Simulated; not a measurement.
An ordered 8-atom cell of B4Sb3P on the zincblende lattice (R3m) at its r2SCAN geometry, run at 2 levels of theory. No spin polarisation and no zero-point or thermal motion; the cell was built from a prototype and may be hypothetical.

The r2SCAN input:
```yaml
crystal:
  lattice:
    - [1.7991386149, 1.0387331636, 11.7506385037]
    - [-1.7991386149, 1.0387331636, 11.7506385037]
    - [0.0, -2.0774663272, 11.7506385037]
  atoms:
    - { symbol: P, position: [-0.0017493745, -0.0017493745, -0.0017493745] }
    - { symbol: Sb, position: [0.7469979768, 0.7469979768, 0.7469979768] }
    - { symbol: Sb, position: [0.5003160759, 0.5003160759, 0.5003160759] }
    - { symbol: Sb, position: [0.2535497795, 0.2535497795, 0.2535497795] }
    - { symbol: B, position: [0.6821388893, 0.6821388893, 0.6821388893] }
    - { symbol: B, position: [0.43612178, 0.43612178, 0.43612178] }
    - { symbol: B, position: [0.1894652216, 0.1894652216, 0.1894652216] }
    - { symbol: B, position: [0.9431596514, 0.9431596514, 0.9431596514] }
kpoints:
  mp_grid: { grid: [8, 8, 8] }
  band_path:
    path:
      - [0.0, 0.0, 0.0]
      - [-0.5, -0.5, -0.5]
      - [-0.5, -0.1718761398, -0.8281238602]
      - [-0.1718761398, 0.1718761398, -0.5]
      - [0.0, 0.0, -0.5]
      - [0.0, 0.3359380699, -0.3359380699]
      - [-0.3359380699, 0.0, -0.6640619301]
      - [-0.5, 0.0, -0.5]
      - [0.289063, 0.289063, -0.145833]
    npoints: 1
hamiltonian:
  xc: r2scan
scf:
  occupations: { method: fixed }
  n_extra_bands: 6
output:
  forces: true
  stress: true
  eigenvalues: true
```

Main results, then, where recorded, the levels near the gap in eV from the Fermi energy (columns number the bands from 0), one row a point of the path (Γ, T, H₂, H₀, L, S₀, S₂, F, (0.289, 0.289, -0.146)):
```
Crystal: 8 atoms, lattice volume = 131.759 Å³
Symmetry: 6 space group operations
Space group: R3m (ITA 160)
```
```
Basis set: ecut = 500 eV, 3379 PW (Γ), FFT grids on a1−a3, a2−a3, a3
k-points: 65 of 512 (time reversal used)
SCF converged after 7 iterations
Free energy (F): -20880.931171 eV
Fermi energy:    10.486283 eV
--- Forces (eV/Å), atoms counted from 1 ---
  atom   1  P       0.00000      0.00000      0.00098
  atom   2  Sb      0.00000      0.00000    -0.00068
  atom   3  Sb      0.00000      0.00000      0.00069
  atom   4  Sb      0.00000      0.00000      0.00026
  atom   5  B       0.00000      0.00000      0.00009
  atom   6  B       0.00000      0.00000    -0.00035
  atom   7  B       0.00000      0.00000    -0.00059
  atom   8  B       0.00000      0.00000    -0.00035
--- Stress (GPa, compression-positive) ---
        0.004202       0.000000       0.000000
        0.000000       0.004202       0.000000
        0.000000       0.000000      -0.005887
  P = ⅓ Tr σ = 0.0008 GPa (0.008 kbar)
```
```tsv
band_27	band_28	band_29	band_30	band_31	band_32	band_33
-0.952	-0.451	0.000	0.000	0.893	2.711	2.711
-0.559	-0.559	-0.310	-0.310	0.878	2.808	2.922
-4.096	-3.690	-3.344	-3.133	2.117	2.246	3.219
-4.096	-3.690	-3.344	-3.133	2.117	2.246	3.219
-3.270	-3.120	-2.447	-2.188	0.778	1.492	2.446
-4.128	-3.679	-3.372	-3.083	1.978	2.572	2.773
-4.128	-3.679	-3.372	-3.083	1.978	2.572	2.773
-3.362	-2.983	-2.036	-1.844	0.659	1.107	1.983
-3.427	-2.734	-2.532	-1.874	0.646	1.250	2.025
```

r2SCAN gives an indirect gap of 0.65 eV, from Γ to k = (0.289, 0.289, -0.146); the least direct gap is 0.89 eV at Γ.

Problem. In the first input these blocks are replaced (the band path and keys that only write files left aside):
```yaml
kpoints:
  mp_grid: { grid: [6, 6, 6] }
hamiltonian:
  xc: pbe0
```
What comes out?

Solution.
```
Basis set: ecut = 420 eV, 2547 PW (Γ), FFT grids on a1−a2, a2, −a2+a3
k-points: 32 of 216 (time reversal used)
hybrid outer 1: dexx = +2.602e-2 eV, tail = 1.08e-4 eV
hybrid outer 2: dexx = +3.684e-6 eV, tail = 3.10e-8 eV, Δε = 3.36e-3 eV, ΔF = 1.73e-2 eV/Å
hybrid outer 3: dexx = +9.541e-10 eV, tail = 4.15e-10 eV, Δε = 5.39e-5 eV, ΔF = 1.25e-4 eV/Å
hybrid SCF converged: 3 outer / 17 inner (+6 warm-up)
Free energy (F): -20842.588743 eV
Fermi energy:    9.880777 eV
--- Forces (eV/Å), atoms counted from 1 ---
  atom   1  P       0.00000      0.00000      0.05151
  atom   2  Sb      0.00000      0.00000      0.01180
  atom   3  Sb      0.00000      0.00000      0.00943
  atom   4  Sb      0.00000      0.00000      0.03353
  atom   5  B       0.00000      0.00000    -0.00535
  atom   6  B       0.00000      0.00000    -0.00924
  atom   7  B       0.00000      0.00000    -0.01410
  atom   8  B       0.00000      0.00000    -0.07757
--- Stress (GPa, compression-positive) ---
       -1.559848       0.000000       0.000000
        0.000000      -1.559848       0.000000
        0.000000       0.000000      -1.616545
  P = ⅓ Tr σ = -1.5787 GPa (-15.787 kbar)
```
```tsv
band_27	band_28	band_29	band_30	band_31	band_32	band_33
-0.985	-0.472	0.000	0.000	2.075	3.964	3.964
-0.583	-0.583	-0.302	-0.302	2.065	3.994	4.192
-4.346	-3.874	-3.502	-3.286	3.217	3.359	4.348
-4.346	-3.874	-3.502	-3.286	3.217	3.359	4.348
-3.431	-3.264	-2.575	-2.295	1.906	2.546	3.576
-4.378	-3.865	-3.532	-3.233	3.076	3.698	3.896
-4.378	-3.865	-3.532	-3.233	3.076	3.698	3.896
-3.543	-3.139	-2.129	-1.937	1.757	2.191	3.076
-3.611	-2.874	-2.644	-1.967	1.735	2.349	3.094
```
PBE0 gives an indirect gap of 1.73 eV, from Γ to k = (0.289, 0.289, -0.146); the least direct gap is 2.08 eV at Γ. The mean pressure at these positions is -1.6 GPa, compression counted positive. (The program warns that its thresholds are loose for a hybrid's stress.)

Small level splittings and stresses of the hybrids carry the error of their coarser meshes.

Totals of different functionals can't be compared.

No spin-orbit coupling is included; it can move band edges with weight on the heavy atoms by tenths of an eV.

Wall-clock times with 8 atoms in the input: PBE band structure, 19 s; r2SCAN single point, 21 s; PBE relaxation, 58 s; r2SCAN relaxation, 77 s; PBE0 single point, 10 min. They ran on 4 threads of Arm Neoverse V1. Launch command: `dft run input.yaml --threads 4 --pin off --max-ram 6451MiB --backend cpu --events-out ev --progress --plain --runs-dir out`. Each time covers all that its run computed. The hosts were shared, so the times are rough. The program was a development build.
